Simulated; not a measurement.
# GaNi3: properties of a relaxed candidate

The task, for GaNi3: compute bands, density of states and charges.

Program: an electronic-structure code. Level of theory: DFT PBE, scalar-relativistic, plane waves, PAW. These are calculated values, not measurements.

## (1) The structure to begin with

Symmetry: P6/mmm, No. 191, hexagonal system. The conventional cell has a = 4.744 Å, b = 4.744 Å, c = 2.485 Å, α = 90.00°, β = 90.00°, γ = 120.00°. Around Ga (site symmetry 6/mmm) lie 2 Ga at 2.49 Å and 12 Ni at 2.68 Å. Ni (site symmetry mmm) has 6 Ni at 2.37 to 2.49 Å and 4 Ga at 2.68 Å as nearest neighbours.

As a file:

```cif
data_structure
_symmetry_space_group_name_H-M 'P6/mmm'
_symmetry_Int_Tables_number 191
_cell_length_a 4.7440
_cell_length_b 4.7440
_cell_length_c 2.4853
_cell_angle_alpha 90.000
_cell_angle_beta 90.000
_cell_angle_gamma 120.000
_cell_volume 48.44
loop_
_atom_site_label
_atom_site_type_symbol
_atom_site_symmetry_multiplicity
_atom_site_Wyckoff_symbol
_atom_site_fract_x
_atom_site_fract_y
_atom_site_fract_z
_atom_site_occupancy
Ga1 Ga 1 a 0.00000 0.00000 0.00000 1
Ni1 Ni 3 g 0.50000 0.00000 0.50000 1
```

It is the end of an earlier relaxation with the same method, from a generated guess; it needn't be the stable form of this composition. At a tolerance of 0.05 Å it has space group P6/mmm (No. 191); it has 12.11 Å³/atom, an uncorrected energy of +0.06 eV/atom over the elements.

## (2) Static run: bands, density of states and charges

input.yaml reads:

```yaml
crystal:
  lattice:
    - [4.7439625231, 0.0, 0.0]
    - [-2.3719812616, 4.1083920596, 0.0]
    - [0.0, 0.0, 2.4852882568]
  atoms:
    - { symbol: Ga, position: [0.0, 0.0, 0.0] }
    - { symbol: Ni, position: [0.5, 0.0, 0.5] }
    - { symbol: Ni, position: [0.0, 0.5, 0.5] }
    - { symbol: Ni, position: [0.5, 0.5, 0.5] }
basis:
  ecutwfc: 420
kpoints:
  mp_grid: { grid: [12, 12, 18] }
  band_path:
    path:
      - [[0.0, 0.0, 0.0], [0.5, 0.0, 0.0], [0.33333333, 0.33333333, 0.0], [0.0, 0.0, 0.0], [0.0, 0.0, 0.5], [0.5, 0.0, 0.5], [0.33333333, 0.33333333, 0.5], [0.0, 0.0, 0.5]]
      - [[0.5, 0.0, 0.5], [0.5, 0.0, 0.0]]
      - [[0.33333333, 0.33333333, 0.5], [0.33333333, 0.33333333, 0.0]]
    npoints: 14
hamiltonian:
  xc: pbe
scf:
  occupations: { method: gaussian, width: 0.1 }
  n_extra_bands: 10
output:
  forces: true
  stress: true
  eigenvalues: true
  populations: true
  dos: { projected: true, de: 0.02, nscf_kmesh: { grid: [15, 15, 22] } }
  bader: true
  write_density: true
  write_potential: true
  elf: true
  volumetric_format: npy
```

Started as:

```
> dft run input.yaml --threads 4 --pin off --max-ram 8192MiB --backend cpu --events-out ev --progress --plain --runs-dir out
```

Standard output:

```text
Warning: RAYON_NUM_THREADS=4 ignored (pool sized by the plan → 4); use --threads N
scf.n_extra_bands = 10 over 34 filled bands (N_el = 67.0): the run solves 44 bands
Engine: dft, x86_64-unknown-linux-gnu
Pseudopotentials: kind: paw
Pseudopotential: Ga, paw, valence charge 13, recommended cutoff 420 eV (normal), Ga.paw
Pseudopotential: Ni, paw, valence charge 18, recommended cutoff 420 eV (normal), Ni.paw
Functional definition: PBE
  parameter kappa = 0.804
  parameter beta = 0.06672455060314922
  exchange = pbe_x(kappa = kappa, mu = beta*pi^2/3)
  correlation = pbe_c(beta = beta)
Crystal: 4 atoms, lattice volume = 48.438 Å³
Basis set: ecut = 420 eV, 939 PW (Γ), exchange–correlation on 64×64×36 points (8 copies of the dense FFT grid, shifted against one another)
Bands: 44, of which v1, the nominal top of the filled ones, is band 34 counted from 1 (33 counted from 0)
Symmetry: 24 space group operations
Space group: P6/mmm (ITA 191), of the structure as read, at distance tolerance 3.6e-5 Å
k-points: 190 of 2592
Non-local potential: Ga, projectors of the file, l = 0: 2, l = 1: 2, l = 2: 3, l = 3: 1
Non-local potential: Ni, projectors of the file, l = 0: 3, l = 1: 2, l = 2: 3, l = 3: 1
PAW form: soft (Blöchl's): semilocal exchange-correlation on the pseudo side does not see the compensation charge
PAW one-centre angular grid: Ga, 590 points (default); XC on 64 Gauss nodes
PAW one-centre angular grid: Ni, 590 points (default); XC on 64 Gauss nodes
Initial density: superposition of atomic densities (neutral atoms: chi_scale 0, normalization atom), corrected by the library's trained network
Initial wavefunctions: pseudopotential atomic-orbital guess
Functional: x = pbe(κ = 0.804, μ = 0.2195149727645171), c = pbe(β = 0.06672455060314922)
SCF iter   1: F=—  HF=-21301.976613 eV  |F-HF|=—  |Δ(HF+E_count)|=         —  Δρ=8.73e-3  dr2=9.00e-3  ethr=1.77e-3  ⟨swp⟩=5.6  Hψ=30604  notcnv=0  defer=81
preconditioner: auto → Kerker (q_TF=auto, 2.880 Å⁻¹)  [metal: Δε(μ)=0.011 eV  Ē_g=12.807 eV  σ=0.100 eV  W_gap=0.06  n_scr=14 (ndim 8)  ℏωp=35.0 eV  f_vac=0.000  D(μ)=5.08/eV (n_scr^D=68)]
SCF iter   2: F=—  HF=-21301.974888 eV  |F-HF|=—  |Δ(HF+E_count)|=   1.73e-3  Δρ=4.61e-3  dr2=3.43e-3  ethr=1.34e-5  ⟨swp⟩=2.0  Hψ=13326  notcnv=0  defer=142
SCF iter   3: F=—  HF=-21301.974218 eV  |F-HF|=—  |Δ(HF+E_count)|=   6.70e-4  Δρ=5.82e-4  dr2=3.88e-4  ethr=5.12e-6  ⟨swp⟩=1.0  Hψ=7638  notcnv=0  defer=142
SCF iter   4: F=—  HF=-21301.974146 eV  |F-HF|=—  |Δ(HF+E_count)|=   7.12e-5  Δρ=3.11e-4  dr2=8.95e-5  ethr=5.79e-7  ⟨swp⟩=2.0  Hψ=9789  notcnv=0  defer=142
SCF iter   5: F=—  HF=-21301.974125 eV  |F-HF|=—  |Δ(HF+E_count)|=   2.11e-5  Δρ=1.57e-4  dr2=1.21e-5  ethr=1.34e-7  ⟨swp⟩=2.0  Hψ=10323  notcnv=0  defer=142
SCF iter   6: F=—  HF=-21301.974120 eV  |F-HF|=—  |Δ(HF+E_count)|=   5.19e-6  Δρ=6.02e-5  dr2=9.09e-7  ethr=1.81e-8  ⟨swp⟩=2.0  Hψ=10640  notcnv=0  defer=142
SCF iter   7: F=—  HF=-21301.974120 eV  |F-HF|=—  |Δ(HF+E_count)|=   2.16e-7  Δρ=1.58e-5  dr2=1.41e-7  ethr=1.36e-9  ⟨swp⟩=2.3  Hψ=12248  notcnv=0  defer=142
SCF iter   8: F=-21301.974120 eV  HF=-21301.974120 eV  |F-HF|=4.55e-10  |Δ(HF+E_count)|=   2.48e-8  Δρ=3.94e-6  dr2=4.00e-9  ethr=1.49e-10  ⟨swp⟩=12.1  Hψ=59264  notcnv=0
SCF 1 converged in 8 iterations: F = -21301.974120 eV  dr2 = 4.00e-9
NSCF: frozen V_eff on 129 k-points
NSCF: frozen V_eff on 324 k-points
SCF converged after 8 iterations
Free energy (F): -21301.974120 eV
Harris-Foulkes:  -21301.974120 eV  (|F-HF|=4.55e-10)
Internal energy: -21301.948424 eV  (E = F + TS)
E sigma→0 (E₀):  -21301.961272 eV
Entropy (-TS):   -0.025697 eV (-6.424 meV/atom)
Fermi energy:    16.004668 eV
--- Per-component energies (eV) ---
  E_band       = -905.553512
  E_kinetic    = 967.377671
  E_local      = -12641.731827  (includes V_loc(G=0)·N_el)
  E_nonlocal   = 2342.287999
  E_hartree    = 5409.004138
  E_xc         = -322.810976
  E_vxc        = -385.253262  (∫ρ·V_xc dr)
  E_paw        = -6888.466098  (= ΣΔE_a)
  E_vpaw       = -2006.237911  (= ΣTr[D̂ρ^β])
  E_aug_tail   = 0.001390  (compensation charges beyond the density's cutoff)
  E_ewald      = -10167.610722
  E_smearing   = -0.025697  (= −TS)
  E_closure    = 0.000000  (closes the sum)
  Σ components = -21301.974120   (vs F -21301.974120, Δ=0.00e0)
--- Forces (eV/Å), atoms counted from 1 ---
  atom   1  Ga     0.00000000     0.00000000     0.00000000
  atom   2  Ni     0.00000000     0.00000000     0.00000000
  atom   3  Ni    -0.00000000     0.00000000     0.00000000
  atom   4  Ni     0.00000000    -0.00000000     0.00000000
  max |Σ_I F_I| component: 1.68e-29 eV/Å
--- Stress (GPa, compression-positive) ---
       -0.000907       0.000000       0.000000
        0.000000      -0.000907       0.000000
        0.000000       0.000000       0.004375
  P = ⅓ Tr σ = 0.0009 GPa (0.009 kbar)
--- Band table (eV; the first three rows and the last of 190) ---
  k-point 0: bands = ["-86.8262", "-86.7940", "-86.7940", "-47.3964", "-47.3343", "-47.3343", "-47.2124", "-47.1429", "-47.1429", "-47.0785", "-47.0533", "-47.0533", "0.6757", "1.1980", "1.1980", "1.3570", "1.3570", "5.3803", "11.1883", "12.6814", "12.6814", "12.9723", "13.6154", "13.6154", "13.7576", "13.7576", "14.6479", "15.0280", "15.0280", "15.2545", "15.2545", "15.7575", "16.0001", "16.0001", "16.0976", "16.4419", "17.8545", "20.9000", "20.9000", "28.8704", "31.7062", "31.7062", "33.0967", "33.4939"]
  k-point 1: bands = ["-86.8258", "-86.7936", "-86.7936", "-47.3960", "-47.3340", "-47.3340", "-47.2121", "-47.1426", "-47.1426", "-47.0822", "-47.0567", "-47.0567", "0.7009", "1.2005", "1.2005", "1.3445", "1.3445", "5.4534", "11.2300", "12.7132", "12.7132", "13.0025", "13.6713", "13.6713", "13.6809", "13.6809", "14.4418", "15.1663", "15.1663", "15.2584", "15.2584", "15.7296", "15.9801", "15.9801", "16.3576", "16.4430", "17.8713", "20.9129", "20.9129", "27.8495", "31.7902", "31.7902", "33.2102", "34.3886"]
  k-point 2: bands = ["-86.8248", "-86.7927", "-86.7927", "-47.3948", "-47.3329", "-47.3329", "-47.2113", "-47.1418", "-47.1418", "-47.0927", "-47.0668", "-47.0668", "0.7731", "1.2076", "1.2076", "1.3089", "1.3089", "5.6733", "11.3494", "12.7964", "12.7964", "13.0906", "13.5068", "13.5068", "13.8452", "13.8452", "14.0366", "15.2698", "15.2698", "15.5199", "15.5199", "15.6503", "15.9297", "15.9297", "16.4465", "16.9242", "17.9250", "20.9525", "20.9525", "25.9212", "31.9831", "31.9831", "33.5461", "33.8131"]
  k-point 189: bands = ["-86.7986", "-86.7986", "-86.7827", "-47.2963", "-47.2950", "-47.2950", "-47.2264", "-47.2264", "-47.1841", "-47.1841", "-47.1685", "-47.1603", "0.9486", "0.9486", "1.2729", "1.2729", "1.4731", "11.2585", "12.2022", "12.8946", "12.8946", "13.6241", "13.6241", "13.7324", "13.7324", "13.8156", "14.1729", "14.1729", "15.0367", "15.3152", "15.3152", "15.9674", "16.4892", "17.2596", "17.5266", "17.5266", "19.3204", "19.3204", "24.8071", "25.7228", "25.7228", "25.9169", "25.9169", "27.0546"]
--- Löwdin populations: 4 sites ---
  site symbol       q [e]
     0     Ga     13.7095
     1     Ni     17.5978
     2     Ni     17.5978
     3     Ni     17.5978
  spilling = 0.007417 (of n_electrons = 67.000000)
--- Bader charges: 4 sites ---
  site symbol  charge [e]  shift [e]
     0     Ga      0.3376     0.0000
     1     Ni     -0.1125     0.0000
     2     Ni     -0.1125     0.0000
     3     Ni     -0.1126     0.0000
  estimated error of the sums over rays = 4.0e-4 e
```

It took 15 s on 4 threads of Intel Xeon Platinum 8488C (Sapphire Rapids), shared host; peak memory 0.77 GiB.

Site by site:

| atom | Löwdin electrons | Bader charge (e) | Bader volume (Å³) |
| --- | --- | --- | --- |
| Ga1 | 13.71 | +0.34 | 12.4 |
| Ni2 | 17.60 | -0.11 | 12.0 |
| Ni3 | 17.60 | -0.11 | 12.0 |
| Ni4 | 17.60 | -0.11 | 12.0 |

The Löwdin counts miss 0.50 of the 67 electrons, which the atomic orbitals do not span, so they are no charges.

From bands.tsv, the levels nearest the Fermi level at the path's corners, in eV from the Fermi level:

```tsv
point	band 31	band 32	band 33	band 34	band 35	band 36	band 37	band 38
Γ	-0.75	-0.25	-0.01	-0.01	0.09	0.44	1.85	4.89
M	-0.66	-0.58	-0.54	-0.33	-0.05	1.19	7.16	7.62
K	-0.87	-0.47	-0.47	-0.37	-0.14	3.96	3.96	5.25
Γ	-0.75	-0.25	-0.01	-0.01	0.09	0.44	1.85	4.89
A	0.48	0.53	0.53	1.04	4.83	5.16	5.16	5.42
L	-0.55	0.30	0.42	0.53	0.86	3.06	4.11	4.66
H	-0.69	-0.04	0.48	1.25	1.52	1.52	3.32	3.32
A	0.48	0.53	0.53	1.04	4.83	5.16	5.16	5.42
L	-0.55	0.30	0.42	0.53	0.86	3.06	4.11	4.66
M	-0.66	-0.58	-0.54	-0.33	-0.05	1.19	7.16	7.62
H	-0.69	-0.04	0.48	1.25	1.52	1.52	3.32	3.32
K	-0.87	-0.47	-0.47	-0.37	-0.14	3.96	3.96	5.25
```

States per cell in windows of 1 eV, from dos.tsv and pdos.tsv (zero at the Fermi level):

| from | to | total | Ga 4p | Ni 4s | Ni 3d |
| --- | --- | --- | --- | --- | --- |
| -8 | -7 | 0.30 | 0.10 | 0.05 | 0.03 |
| -7 | -6 | 0.60 | 0.25 | 0.18 | 0.06 |
| -6 | -5 | 0.88 | 0.33 | 0.26 | 0.16 |
| -5 | -4 | 1.25 | 0.38 | 0.33 | 0.42 |
| -4 | -3 | 3.76 | 0.54 | 0.41 | 2.68 |
| -3 | -2 | 8.14 | 0.44 | 0.21 | 7.27 |
| -2 | -1 | 6.09 | 0.06 | 0.11 | 5.79 |
| -1 | 0 | 10.85 | 0.19 | 0.23 | 10.23 |
| 0 | 1 | 2.30 | 0.28 | 0.21 | 1.67 |
| 1 | 2 | 1.12 | 0.28 | 0.19 | 0.47 |
| 2 | 3 | 1.10 | 0.29 | 0.23 | 0.30 |
| 3 | 4 | 1.14 | 0.28 | 0.35 | 0.21 |
| 4 | 5 | 1.26 | 0.29 | 0.44 | 0.15 |
| 5 | 6 | 1.29 | 0.24 | 0.47 | 0.12 |

Below -8 eV lie 35 or so more states.

Density in a lattice plane of the grid's cell (edges 4.74 and 2.49 Å, at 0.000 of the third edge), which holds Ga and Ni.

Ten even steps from ' ' (0.20 e/Å³) to '@' (55.78 e/Å³):
```
==--..                                      ..--
..                                              
                      ......                    
                    ..==**==..                  
                    ::**@@**::                  
                    ..==**==..                  
                      ......                    
..                                              
==--..                                      ..--
@@**..                                      ..**
```
Columns run along the first of these edges and rows up along the second, over one cell in 24 and 10 even steps from the bottom left corner. Atoms in the plane (fractional): Ga at (0.00, 0.00), Ni at (0.50, 0.50).

ELF in the same plane.

Ten even steps from ' ' (0.03) to '@' (0.71):
```
      ::----====--::::::::::::::--====----::    
  ....::----==--::::::::::::::::::--==----::....
::--------==--::::::--======--::::::--==--------
------======--::::--++##%%##++--::::--======----
======++====::..::--**%%@@%%**--::..::====++====
------======--::::--++##%%##++--::::--======----
::--------==--::::::--======--::::::--==--------
  ....::----==--::::::::::::::::::--==----::....
      ::----====--::::::::::::::--====----::    
**    ..----====------------------====----..    
```
Columns run along the first of these edges and rows up along the second, over one cell in 24 and 10 even steps from the bottom left corner. Atoms in the plane (fractional): Ga at (0.00, 0.00), Ni at (0.50, 0.50).

Both are smooth fields of the valence electrons: close to the nuclei they are not physical.

## (3) The same system, input altered

input.yaml reads:

```yaml
crystal:
  lattice:
    - [4.7439625231, 0.0, 0.0]
    - [-2.3719812616, 4.1083920596, 0.0]
    - [0.0, 0.0, 2.4852882568]
  atoms:
    - { symbol: ga, position: [0.0, 0.0, 0.0] }
    - { symbol: Ni, position: [0.5, 0.0, 0.5] }
    - { symbol: Ni, position: [0.0, 0.5, 0.5] }
    - { symbol: Ni, position: [0.5, 0.5, 0.5] }
basis:
  ecutwfc: 420
kpoints:
  mp_grid: { grid: [12, 12, 18] }
hamiltonian:
  xc: pbe
scf:
  occupations: { method: gaussian, width: 0.1 }
  max_iter: 75
output:
  forces: true
  eigenvalues: true
  stress: true
```

Started as:

```
> dft run input.yaml --threads 4 --pin off --max-ram 8192MiB --backend cpu --events-out ev --progress --plain --runs-dir out
```

Standard output:

```text
Error: YAML parse error: error: line 7 column 17: `ga` is not an element symbol (H … Og, case-exact)
 --> <input>:7:17
  |
5 |     - [0.0, 0.0, 2.4852882568]
6 |   atoms:
7 |     - { symbol: ga, position: [0.0, 0.0, 0.0] }
  |                 ^ `ga` is not an element symbol (H … Og, case-exact)
8 |     - { symbol: Ni, position: [0.5, 0.0, 0.5] }
9 |     - { symbol: Ni, position: [0.0, 0.5, 0.5] }
  |
```

It took 0.02 s on 4 threads of Intel Xeon Platinum 8488C (Sapphire Rapids), shared host; peak memory 0.028 GiB.

## (4) Reading the log

Nothing was computed: the input was turned down at the start. It says: «line 7 column 17: `ga` is not an element symbol (H … Og, case-exact)»

The element symbol can't be resolved, so no basis or potential can be found for that atom.

The cure: write the element's symbol correctly.

## (5) What came out

| quantity | value |
| --- | --- |
| gap | none (metal) |
| states at the Fermi level | 4.47 per eV per cell |
| Bader charges | Ga +0.34, Ni -0.11 e |

What this shows: There is no gap at this level. Of the projected weight within 0.25 eV of the Fermi level, the largest part is Ni 3d (88 %). Bader charges reach 0.3 e, so charge transfer in this metal is small. Spin polarisation is off in the runs that give these values; a magnetic solution could lie lower.
